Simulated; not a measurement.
# The black phosphorene bilayer (AB) under a gate, part 2 of 4

Wanted: Fermi level and gate voltage of the black phosphorene bilayer (AB) as it is charged.

Plane-wave DFT, PBE-D3(BJ), built-in PAW.

So far. Step 2 (Relaxation): The lattice constant a goes from 4.620 to 4.320 Å.

## Step 3: Gated layer, added electrons 0, start network

The slab is cut off from its images along the normal. A charged sheet stands for each gate, the layer takes the opposite charge, and a barrier ahead of the sheet keeps electrons from leaking to it. The uncharged case sets the zero; a dense mesh is needed because few carriers fill a small part of the zone.

The cell differs from the one that the last finished run ended in (c 46.380 → 44.938 Å).

The input, input.yaml:

```yaml
crystal:
  lattice:
    - [4.3201100817, 0.0, 0.0]
    - [0.0, 3.3061794211, 0.0]
    - [0.0, 0.0, 44.9381342723]
  atoms:
    - { symbol: P, position: [0.0794160271, 0.0, 0.4194655676] }
    - { symbol: P, position: [0.4226889962, 0.5, 0.4194774003] }
    - { symbol: P, position: [0.9233986119, 0.0, 0.4671880254] }
    - { symbol: P, position: [0.5786526742, 0.5, 0.4672020784] }
    - { symbol: P, position: [0.0766013881, 0.5, 0.5328119746] }
    - { symbol: P, position: [0.4213473258, 0.0, 0.5327979216] }
    - { symbol: P, position: [0.9205839729, 0.5, 0.5805344324] }
    - { symbol: P, position: [0.5773110038, 0.0, 0.5805225997] }
  periodic: [true, true, false]
  symmetry: { detect: true }
kpoints:
  mp_grid: { grid: [32, 44, 1] }
  band_path:
    path:
      - [0, 0, 0]
      - [0.5, 0, 0]
      - [0.5, 0.5, 0]
      - [0, 0, 0]
      - [0, 0.5, 0]
      - [0.5, 0.5, 0]
    npoints: 16
hamiltonian:
  xc: pbe
  dispersion: d3bj
scf:
  occupations: { method: fermi_dirac, width: 0.02585 }
  convergence: { dr2_threshold: 1.0e-10 }
output:
  forces: true
  eigenvalues: true
  dos: { projected: true, e_range: [-3, 3], de: 0.01 }
  write_potential: true
  write_density: true
  volumetric_format: npy
  elf: true
external_charges:
  - { charge: 0, barrier: 10, axis: 3, height: 28.588, sigma: 0.25 }
```

The run is started by

```bash
dft run input.yaml --threads 8 --pin off --max-ram 12288MiB --backend cpu --events-out ev --progress --plain --runs-dir out
```

Numbers of over 12 decimals in the logs are rounded to 6 here.

Output:

```text
[...]
Crystal: 8 atoms, lattice volume = 641.854 Å³
Basis set: ecut = 420 eV, 12551 PW (Γ), exchange–correlation on 60×48×640 points (8 copies of the dense FFT grid, shifted against one another)
Bands: 28, of which v1, the nominal top of the filled ones, is band 20 counted from 1 (19 counted from 0)
Symmetry: 2 space group operations
k-points: 391 of 1408 (time reversal used)
[...]
SCF iter   1: F=—  HF=-6047.676950 eV  |F-HF|=—  |Δ(HF+E_count)|=         —  Δρ=1.32e-3  dr2=6.19e-2  ethr=1.77e-3  ⟨swp⟩=15.4  Hψ=107398  notcnv=0  defer=39
[...]
SCF iter  11: F=-6047.672056 eV  HF=-6047.672056 eV  |F-HF|=3.55e-11  |Δ(HF+E_count)|=  4.84e-10  Δρ=5.53e-8  dr2=7.54e-11  ethr=1.00e-12  ⟨swp⟩=22.6  Hψ=113245  notcnv=0
SCF 1 converged in 11 iterations: F = -6047.672056 eV  dr2 = 7.54e-11
[...]
NSCF: frozen V_eff on 81 k-points
[...]
SCF converged after 11 iterations
Free energy (F): -6047.672056 eV
[...]
Internal energy: -6047.671933 eV  (E = F + TS)
E sigma→0 (E₀):  -6047.671995 eV
Entropy (-TS):   -0.000122 eV (-0.015 meV/atom)
Fermi energy:    -4.191992 eV
[...]
--- Forces (eV/Å), atoms and charges each counted from 1 ---
  atom   1  P      0.00134998    -0.00000000    -0.00428038
  atom   2  P     -0.00156907     0.00000000    -0.00401964
  atom   3  P     -0.00367444     0.00000000     0.00129231
  atom   4  P      0.00325305    -0.00000000     0.00153269
  atom   5  P     -0.00198967    -0.00000000    -0.00027223
  atom   6  P      0.00237176     0.00000000    -0.00050209
  atom   7  P      0.01518521     0.00000000    -0.11473524
  atom   8  P     -0.01492678    -0.00000000    -0.11476437
  external charge   1     0.00000000     0.00000000     0.23574984
  max |Σ_I F_I| component, the external charges' with the atoms': 8.87e-7 eV/Å
--- Band table (eV; the first three rows and the last of 391) ---
  k-point 0: bands = [... 16 lower, -6.5422, -6.5083, -5.2451, -4.2538, -4.1229, -3.4806, -3.4494, -3.1697, ... 4 higher]
  k-point 1: bands = [... 16 lower, -6.5527, -6.5382, -5.2385, -4.2573, -4.1173, -3.4445, -3.4251, -3.1176, ... 4 higher]
  k-point 2: bands = [... 16 lower, -6.6770, -6.5263, -5.2222, -4.2705, -4.1006, -3.4298, -3.2632, -2.9649, ... 4 higher]
  k-point 390: bands = [... 16 lower, -6.3222, -6.3215, -6.3058, -6.3050, -2.3279, -2.3245, -2.3183, -2.3149, ... 4 higher]
```

The job ended after 3 min (8 threads of Arm Neoverse V1, shared host; peak memory 5.2 GiB).

This step gave:

- energy at zero smearing: -6047.6720 eV
- gap along the path: 0.1309 eV
- smallest direct gap along the path: 0.1309 eV
- gap, the smaller of path and mesh: 0.1309 eV
- potential beyond the upper barrier and gate, less the barrier, from the Fermi level: 4.032 eV

Running mean over a fixed 2.7 Å (it still follows the layers) of the planar mean; beyond a gate it holds the 10 eV model barrier. Table of electron's electrostatic potential energy less the Fermi level by z:

```
z (Å)  electron's electrostatic potential energy less the Fermi level (eV)
    4                                                                 4.35
    6                                                                 4.35
    8                                                                 4.35
   10                                                                 4.35
   12                                                                 4.35
   14                                                                 4.35
   16                                                                 4.27
   18                                                                -4.04
   20                                                                -9.82
   22                                                                -4.42
   24                                                                -6.49
   26                                                                -6.50
   28                                                                 5.57
   30                                                                 13.8
   32                                                                 14.0
   34                                                                 14.0
   36                                                                 14.0
   38                                                                 14.0
   40                                                                 14.0
```

The density of states has structure finer than the step of the table below, so its rows give means over 0.2 eV, whole bins alone (the curve runs from -3 to 1.24 eV). Peaks (eV: height): -2.80: 4.42, -2.56: 4.40, -2.43: 5.61, -1.96: 6.64, -1.68: 5.19, -1.62: 6.02, 0.58: 4.18.

Table of density of states by energy, zero at the Fermi level of the run, which the smearing sets inside the gap; means over each step:

```
energy (eV)  density of states (states/eV a cell)
       -2.8                                  3.79
       -2.6                                  3.82
       -2.4                                  4.80
       -2.2                                  4.58
       -2.0                                  5.91
       -1.8                                  4.79
       -1.6                                  4.75
       -1.4                                  3.00
       -1.2                                  2.28
       -1.0                                  1.79
       -0.8                                  1.25
       -0.6                                 0.611
       -0.4                                 0.306
       -0.2                                 0.238
        0.0                                0.0346
        0.2                                 0.583
        0.4                                  1.17
        0.6                                  3.33
        0.8                                  3.45
        1.0                                  3.53
```

Projected DOS per atom over height of the atomic layer and energy from the Fermi level. Layers: P2 P2 P2 P2 from below.

Values in states/eV, 22 rows by 4 columns, each cell a mean:
```
0.408 0.405 0.402 0.411
0.355 0.404 0.400 0.355
0.345 0.401 0.394 0.336
0.334 0.360 0.365 0.334
0.120 0.133 0.129 0.114
0.057 0.067 0.068 0.055
0.004 0.004 0.004 0.004
0.029 0.030 0.029 0.028
0.037 0.038 0.037 0.035
0.071 0.073 0.067 0.066
0.143 0.154 0.150 0.140
0.196 0.209 0.206 0.194
0.271 0.294 0.290 0.269
0.312 0.311 0.309 0.307
0.562 0.570 0.554 0.542
0.564 0.582 0.586 0.561
0.708 0.728 0.716 0.691
0.610 0.555 0.567 0.618
0.681 0.537 0.541 0.685
0.517 0.450 0.456 0.519
0.505 0.417 0.424 0.509
0.439 0.380 0.378 0.432
```
Columns: height of the atomic layer (Å) from 18.9 to 26.1 (not evenly spaced); rows upwards: energy from the Fermi level (eV) from -2.98 to 1.22.

Electronic bands along the path, in eV, zero at the Fermi level of the run, which the smearing sets inside the gap:

```
  point  band 17  band 18  band 19  band 20  band 21  band 22  band 23  band 24
      Γ    -2.35    -2.32    -1.05    -0.06     0.07     0.71     0.74     1.02
halfway    -2.53    -1.48    -1.08    -1.01     0.87     1.31     1.43     1.52
      X    -1.51    -1.51    -1.25    -1.25     1.42     1.43     1.46     1.48
halfway    -2.39    -2.39    -1.75    -1.75     1.98     2.00     2.62     2.62
      S    -2.13    -2.13    -2.11    -2.11     1.86     1.87     1.87     1.88
halfway    -2.48    -2.23    -1.87    -1.43     1.18     1.21     1.72     1.80
      Γ    -2.35    -2.32    -1.05    -0.06     0.07     0.71     0.74     1.02
halfway    -2.57    -2.05    -1.22    -1.03     0.41     0.56     1.02     1.53
      Y    -2.86    -2.86    -2.48    -2.48     0.69     0.69     0.77     0.77
halfway    -2.43    -2.43    -1.90    -1.90     1.20     1.20     1.49     1.49
      S    -2.13    -2.13    -2.11    -2.11     1.86     1.87     1.87     1.88
```

Force by atom:

```
atom  x (eV/Å)  y (eV/Å)  z (eV/Å)   size
  P1     0.001     0.000    -0.004  0.004
  P2    -0.002     0.000    -0.004  0.004
  P3    -0.004     0.000     0.001  0.004
  P4     0.003     0.000     0.002  0.004
  P5    -0.002     0.000     0.000  0.002
  P6     0.002     0.000    -0.001  0.002
  P7     0.015     0.000    -0.115  0.116
  P8    -0.015     0.000    -0.115  0.116
```

ELF in the ca plane at fractional y = 0.000, with atoms of P within 0.2 Å of it. It is the smooth field of the valence electrons, not physical close to the nuclei.

Ten even steps from '0' (0.00) to '9' (0.97), each cell a mean:
```
00001589998788840179610000001121100000000000
00000147899766630167400000012444310000000000
00000001344322455553101343224555542100000000
00000000000001245421027997666301686410000000
00000000000000112110169987888400799741000000
00000000001110000000179821699746999841000000
00000000123321000000168500477889998620000000
00000001345653111110036533554467764100000000
00000135653355446763002456531111100000000000
00001368850047788998300233210000000000000000
00002589981179973699610011100000000000000000
```
Columns run along c (16.0 Å, from fractional 0.34 to 0.69 of the cell), rows up along a (4.3 Å). Atoms in or near the plane, at fractional coordinates: P at (0.42, 0.08), P at (0.47, 0.92), P at (0.53, 0.42), P at (0.58, 0.58).

Electrostatic potential energy in the ca plane at fractional y = 0.000, with atoms of P within 0.2 Å of it. With pseudopotentials it is smooth inside the atoms' cores, unlike the true potential.

Values in eV, 6 rows by 16 columns, each cell a mean:
```
  0   0  -1 -16 -17 -41 -55  -4  -1  -2  -4  -5  -1   3  10  10
  0   0   0  -2  -3 -13 -19  -2  -3  -4 -18 -34  -4   2  10  10
  0   0   0  -2  -2  -3  -3  -2 -23 -31 -36 -60  -6   3  10  10
  0   0  -1  -4  -4  -2  -1  -2 -43 -53 -14 -22  -2   3  10  10
  0   0  -2 -27 -26  -4  -3  -2 -15 -18  -3  -2   0   3  10  10
  0   0  -2 -49 -47 -24 -32  -2  -3  -3  -2  -2   0   3  10  10
```
Columns run along c (16.0 Å, from fractional 0.34 to 0.69 of the cell; values clipped at the 3rd and 97th percentile), rows up along a (4.3 Å). Atoms in or near the plane, at fractional coordinates: P at (0.42, 0.08), P at (0.47, 0.92), P at (0.53, 0.42), P at (0.58, 0.58).

Valence density in the ca plane at fractional y = 0.000, with atoms of P within 0.2 Å of it. It is the smooth field of the valence electrons, not physical close to the nuclei.

Ten even steps from '0' (0.00 e/Å³) to '9' (0.76 e/Å³), each cell a mean:
```
00000001489888971385200000001121100000000000
00000000235444674574100000012344210000000000
00000000011112367752100111123677520000000000
00000000000001234321012354446745741000000000
00000000000000112110014898889712862000000000
00000000011110001100127944999968951000000000
00000000122321000000026722776677521000000000
00000000246642111100014777743222210000000000
00000001477774323221012466421111000000000000
00000002672277667752101223210000000000000000
00000002794499996895200111100011000000000000
```
Columns run along c (16.0 Å, from fractional 0.34 to 0.69 of the cell), rows up along a (4.3 Å). Atoms in or near the plane, at fractional coordinates: P at (0.42, 0.08), P at (0.47, 0.92), P at (0.53, 0.42), P at (0.58, 0.58).

The gap, the smaller of path and mesh, is 0.131 eV.

## Step 4: Gated layer, added electrons 1×10¹³ per cm², start atoms

input.yaml, the sections that differ from step 3:

```yaml
total_charge: -0.014283
kpoints:
  mp_grid: { grid: [32, 44, 1] }
output:
  forces: true
  eigenvalues: true
  write_potential: true
  write_density: true
  volumetric_format: npy
external_charges:
  - { charge: 0, barrier: 10, axis: 3, height: 28.588, sigma: 0.25 }
  - { charge: 0.014283, axis: 3, height: 30.088, sigma: 0.33 }
# crystal, hamiltonian, scf: as in step 3
```

Output:

```text
[...]
Crystal: 8 atoms, lattice volume = 641.854 Å³
Basis set: ecut = 420 eV, 12551 PW (Γ), exchange–correlation on 60×48×640 points (8 copies of the dense FFT grid, shifted against one another)
Bands: 29, of which v1, the nominal top of the filled ones, is band 20 counted from 1 (19 counted from 0)
Symmetry: 2 space group operations
k-points: 391 of 1408 (time reversal used)
[...]
SCF iter   1: F=—  HF=-6048.082762 eV  |F-HF|=—  |Δ(HF+E_count)|=         —  Δρ=1.91e-2  dr2=1.67e0  ethr=3.10e-3  ⟨swp⟩=16.5  Hψ=115020  notcnv=0  defer=1
[...]
SCF iter  13: F=-6047.725076 eV  HF=-6047.725076 eV  |F-HF|=3.57e-10  |Δ(HF+E_count)|=  8.97e-10  Δρ=3.49e-8  dr2=7.00e-12  ethr=1.00e-12  ⟨swp⟩=24.5  Hψ=114206  notcnv=0
SCF 1 converged in 13 iterations: F = -6047.725076 eV  dr2 = 7.00e-12
[...]
SCF converged after 13 iterations
Free energy (F): -6047.725076 eV
[...]
Internal energy: -6047.724402 eV  (E = F + TS)
E sigma→0 (E₀):  -6047.724739 eV
Entropy (-TS):   -0.000674 eV (-0.084 meV/atom)
Fermi energy:    -3.835448 eV
[...]
--- Forces (eV/Å), atoms and charges each counted from 1 ---
  atom   1  P      0.00173178    -0.00000000    -0.00883937
  atom   2  P     -0.00191202     0.00000000    -0.00858761
  atom   3  P      0.00146378     0.00000000     0.00647927
  atom   4  P     -0.00193311    -0.00000000     0.00662988
  atom   5  P     -0.01063805    -0.00000000    -0.00822305
  atom   6  P      0.01101532     0.00000000    -0.00852597
  atom   7  P      0.01260767     0.00000000    -0.11158476
  atom   8  P     -0.01233537    -0.00000000    -0.11180172
  external charge   1     0.00000000     0.00000000     0.24574303
  external charge   2     0.00000000     0.00000000    -0.00128957
  max |Σ_I F_I| component, the external charges' with the atoms': 1.31e-7 eV/Å
--- Band table (eV; the first three rows and the last of 391) ---
  k-point 0: bands = [... 16 lower, -6.2919, -6.2510, -4.9950, -4.0021, -3.8767, -3.2279, -3.2008, -2.9148, ... 5 higher]
  k-point 1: bands = [... 16 lower, -6.2953, -6.2879, -4.9883, -4.0056, -3.8711, -3.1959, -3.1725, -2.8626, ... 5 higher]
  k-point 2: bands = [... 16 lower, -6.4191, -6.2760, -4.9722, -4.0188, -3.8544, -3.1812, -3.0106, -2.7097, ... 5 higher]
  k-point 390: bands = [... 16 lower, -6.0912, -6.0904, -6.0362, -6.0353, -2.0948, -2.0917, -2.0534, -2.0503, ... 5 higher]
```

It took 3.2 min on 8 threads; peak memory 5.3 GiB.

This step gave:

- energy at zero smearing: -6047.7247 eV
- potential beyond the upper barrier and gate, less the barrier, from the Fermi level: 3.397 eV

Force by atom:

```
atom  x (eV/Å)  y (eV/Å)  z (eV/Å)   size
  P1     0.002     0.000    -0.009  0.009
  P2    -0.002     0.000    -0.009  0.009
  P3     0.001     0.000     0.006  0.007
  P4    -0.002     0.000     0.007  0.007
  P5    -0.011     0.000    -0.008  0.013
  P6     0.011     0.000    -0.009  0.014
  P7     0.013     0.000    -0.112  0.112
  P8    -0.012     0.000    -0.112  0.112
```

Against the uncharged case this takes +0.63 V.

## Step 5: Gated layer, added electrons -1×10¹³ per cm², start atoms

Changes to input.yaml since step 4:

```diff
@@ -16,3 +16,3 @@
   symmetry: { detect: true }
-total_charge: -0.014283
+total_charge: 0.014283
 kpoints:
@@ -33,2 +33,2 @@
   - { charge: 0, barrier: 10, axis: 3, height: 28.588, sigma: 0.25 }
-  - { charge: 0.014283, axis: 3, height: 30.088, sigma: 0.33 }
+  - { charge: -0.014283, axis: 3, height: 30.088, sigma: 0.33 }
```

Output:

```text
[...]
Crystal: 8 atoms, lattice volume = 641.854 Å³
Basis set: ecut = 420 eV, 12551 PW (Γ), exchange–correlation on 60×48×640 points (8 copies of the dense FFT grid, shifted against one another)
Bands: 28, of which v1, the nominal top of the filled ones, is band 20 counted from 1 (19 counted from 0)
Symmetry: 2 space group operations
k-points: 391 of 1408 (time reversal used)
[...]
--- Band table (eV; the first three rows and the last of 391) ---
  k-point 0: bands = [... 16 lower, -6.7946, -6.7656, -5.5004, -4.5090, -4.3741, -3.7387, -3.7006, -3.4258, ... 4 higher]
  k-point 1: bands = [... 16 lower, -6.8100, -6.7906, -5.4938, -4.5125, -4.3685, -3.6958, -3.6833, -3.3736, ... 4 higher]
  k-point 2: bands = [... 16 lower, -6.9342, -6.7787, -5.4775, -4.5257, -4.3519, -3.6810, -3.5214, -3.2210, ... 4 higher]
  k-point 390: bands = [... 16 lower, -6.5828, -6.5819, -6.5545, -6.5535, -2.5976, -2.5928, -2.5554, -2.5506, ... 4 higher]
[key lines of the parts left out:]
SCF converged after 13 iterations
Free energy (F): -6047.609643 eV
Fermi energy:    -4.588209 eV
```

The job ended after 3.1 min (8 threads; peak memory 5.2 GiB; 24 min of CPU time).

Against the uncharged case this takes -0.68 V.

## Step 6: Gated layer, added electrons 3×10¹³ per cm², start atoms

Changes to input.yaml since step 5:

```diff
@@ -16,3 +16,3 @@
   symmetry: { detect: true }
-total_charge: 0.014283
+total_charge: -0.042849
 kpoints:
@@ -33,2 +33,2 @@
   - { charge: 0, barrier: 10, axis: 3, height: 28.588, sigma: 0.25 }
-  - { charge: -0.014283, axis: 3, height: 30.088, sigma: 0.33 }
+  - { charge: 0.042849, axis: 3, height: 30.088, sigma: 0.33 }
```

Output:

```text
[...]
Crystal: 8 atoms, lattice volume = 641.854 Å³
Basis set: ecut = 420 eV, 12551 PW (Γ), exchange–correlation on 60×48×640 points (8 copies of the dense FFT grid, shifted against one another)
Bands: 29, of which v1, the nominal top of the filled ones, is band 20 counted from 1 (19 counted from 0)
Symmetry: 2 space group operations
k-points: 391 of 1408 (time reversal used)
[...]
--- Band table (eV; the first three rows and the last of 391) ---
  k-point 0: bands = [... 16 lower, -5.7902, -5.7330, -4.4975, -3.4984, -3.3891, -2.7275, -2.7020, -2.4031, ... 5 higher]
  k-point 1: bands = [... 16 lower, -5.7862, -5.7770, -4.4909, -3.5019, -3.3835, -2.6971, -2.6721, -2.3508, ... 5 higher]
  k-point 2: bands = [... 16 lower, -5.8995, -5.7742, -4.4749, -3.5150, -3.3669, -2.6823, -2.5103, -2.1975, ... 5 higher]
  k-point 390: bands = [... 16 lower, -5.6248, -5.6239, -5.5039, -5.5029, -1.6326, -1.6289, -1.5241, -1.5204, ... 5 higher]
[key lines of the parts left out:]
SCF converged after 12 iterations
Free energy (F): -6047.808127 eV
Fermi energy:    -3.277435 eV
```

Wall time 3.1 min (8 threads); peak memory 5.3 GiB.

Against the uncharged case this takes +1.74 V.

## Step 7: Gated layer, added electrons -3×10¹³ per cm², start atoms

Changes to input.yaml since step 6:

```diff
@@ -16,3 +16,3 @@
   symmetry: { detect: true }
-total_charge: -0.042849
+total_charge: 0.042849
 kpoints:
@@ -33,2 +33,2 @@
   - { charge: 0, barrier: 10, axis: 3, height: 28.588, sigma: 0.25 }
-  - { charge: 0.042849, axis: 3, height: 30.088, sigma: 0.33 }
+  - { charge: -0.042849, axis: 3, height: 30.088, sigma: 0.33 }
```

Output:

```text
[...]
Crystal: 8 atoms, lattice volume = 641.854 Å³
Basis set: ecut = 420 eV, 12551 PW (Γ), exchange–correlation on 60×48×640 points (8 copies of the dense FFT grid, shifted against one another)
Bands: 28, of which v1, the nominal top of the filled ones, is band 20 counted from 1 (19 counted from 0)
Symmetry: 2 space group operations
k-points: 391 of 1408 (time reversal used)
[...]
--- Band table (eV; the first three rows and the last of 391) ---
  k-point 0: bands = [... 16 lower, -7.2981, -7.2734, -6.0152, -5.0191, -4.8819, -4.2630, -4.2020, -3.9346, ... 4 higher]
  k-point 1: bands = [... 16 lower, -7.3174, -7.2941, -6.0085, -5.0225, -4.8763, -4.2077, -4.1971, -3.8824, ... 4 higher]
  k-point 2: bands = [... 16 lower, -7.4401, -7.2822, -5.9922, -5.0357, -4.8597, -4.1825, -4.0460, -3.7297, ... 4 higher]
  k-point 390: bands = [... 16 lower, -7.1310, -7.1301, -7.0281, -7.0271, -3.1425, -3.1381, -3.0256, -3.0212, ... 4 higher]
[key lines of the parts left out:]
SCF converged after 12 iterations
Free energy (F): -6047.460231 eV
Fermi energy:    -5.216641 eV
```

Run time: 3.1 min. Hardware: 8 threads; peak memory 5.2 GiB; 25 min of CPU time.

Against the uncharged case this takes -1.86 V.

[end of part 2 of 4]

[Logs are printed without paths, hosts, clocks, repeated set-up lines and the standing remarks that a program may print on its own settings, such as how far it seeks lower states.]

[Hosts, paths, dates, database ids (printed as entryN), source tags and the programs' standing remarks are cut or masked in the printed files.]

[Maps of the electrostatic potential energy from the program leave out the sawtooth potential of an applied field or a dipole correction, so their vacuum need not be flat; planar profiles and work functions include it.]
